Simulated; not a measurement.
Theory: DFT PBE, scalar-relativistic, plane waves, PAW. All cells share a 420 eV cutoff and Γ-centred k meshes spaced at most about 0.3 Å⁻¹ (about 0.25 or finer for metals, 2π included). No spin polarisation.

These are static total energies at zero pressure.

Question: Order these relaxed structures of CdIn2O2 by energy, lowest first, with the energy over the lowest of them.
A.

```
CELL_PARAMETERS angstrom
-2.01349 2.01349 5.29754
2.01349 -2.01349 5.29754
2.01349 2.01349 -5.29754
ATOMIC_POSITIONS crystal
Cd 0.00000 0.00000 0.00000
In 0.65239 0.65239 0.00000
In 0.34760 0.34760 0.00000
O 0.75000 0.25000 0.50000
O 0.25000 0.75000 0.50000
```

B.

```
CELL_PARAMETERS angstrom
3.21266 0.00000 0.00000
0.00000 3.21266 0.00000
0.00000 0.00000 10.49228
ATOMIC_POSITIONS crystal
Cd 0.00000 0.00000 0.00000
In 0.50000 0.50000 0.69014
In 0.50000 0.50000 0.30986
O 0.50000 0.50000 0.50000
O 0.50000 0.50000 0.00000
```

Answer: A (0 meV/atom), B (363 meV/atom). Forms: A I4/mmm; B P4/mmm. Counting O atoms around Cd and In (those within 1.25 times the shortest such distance or 1.15 times the sum of covalent radii, 1.27 where that leaves under three; the shortest distance is added where it exceeds 1.18 times the sum of covalent radii): A has Cd 8 from 3.3 Å, In 4; B has Cd 4, In 1. Both come from invented guesses. The lowest form computed isn't among them: it has space group P-3m1 (No. 164), 18.0 Å³/atom and lies 61 meV/atom below the best shown.

Weakly bound directions are ill-defined at this level, which has no dispersion term (P4/mmm), and this can change margins and order among such cells. Cells relaxed within their symmetry can be saddle points. Some types were kept out of the candidates beforehand, so the set may lack a known form.
